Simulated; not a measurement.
Computed with DFT PBE, scalar-relativistic, plane waves, PAW. Settings: cutoff 420 eV, Γ-centred meshes spaced at most about 0.3 Å⁻¹, and about 0.25 Å⁻¹ or finer for metals (2π included), Gaussian smearing. No spin polarisation.

Temperature and zero-point effects are left out.

Compare these two cells of In2SbSe3, each relaxed at this level.

A.

```
In Sb Se
1.0
     4.02353    0.00000    0.00000
     0.00000    4.02353    0.00000
     0.00000    0.00000    9.84261
In Sb Se
2 1 3
Direct
  0.00000 0.50000 0.67168
  0.50000 0.00000 0.32832
  0.00000 0.00000 0.00000
  0.50000 0.50000 0.00000
  0.00000 0.50000 0.37029
  0.50000 0.00000 0.62971
```

B.

```
In Sb Se
1.0
     3.86751    2.23291    3.42042
    -3.86751    2.23291    3.42042
     0.00000   -4.46582    3.42042
In Sb Se
2 1 3
Direct
  0.84953 0.84953 0.84953
  0.15047 0.15047 0.15047
  0.50000 0.50000 0.50000
  0.50000 0.00000 0.50000
  0.50000 0.50000 0.00000
  0.00000 0.50000 0.50000
```

Task: Which would you expect to be lower, and how large is the difference?

Result: B is lower, by 11 meV/atom. A has space group P-4m2 (No. 115), 26.6 Å³/atom and no gap on its mesh; B has space group R-3m (No. 166), 29.5 Å³/atom and no gap. Counting Se atoms around In and Sb (those within 1.25 times the shortest such distance or 1.15 times the sum of covalent radii), A has In 5, Sb 4 and B has In 3, Sb 6. In A, around In lie 5 Se at 2.87–2.97 Å; Sb has 4 Se at 2.85 Å; Se on a site of symmetry -4m2 is surrounded by 4 Sb at 2.85 Å; 1 more site not described. In B, around In lie 3 Se at 2.92 Å and 1 In at 3.09 Å; Sb is surrounded by 6 Se at 2.81 Å; around Se lie 2 Sb at 2.81 Å and 2 In at 2.92 Å. Both come from invented guesses. Shaken at random and relaxed again, A falls into a cell with space group Pmc2_1 (No. 26), 158 meV/atom lower and the lowest form computed, so it is a saddle point or a shallow minimum.

The k mesh leaves some 4 meV/atom of noise in the energy of each metallic cell. Weakly bound directions are ill-defined at this level, which has no dispersion term (P-4m2), and this can change margins and order among such cells. Spin–orbit coupling, which can matter for Sb, is left out. In P-4m2, R-3m an odd number of electrons in the primitive cell allows no gap without spin; a larger cell or a magnetic state could open one. Cells without such a test can be saddle points. Some types were kept out of the candidates beforehand, so the set may lack a known form.
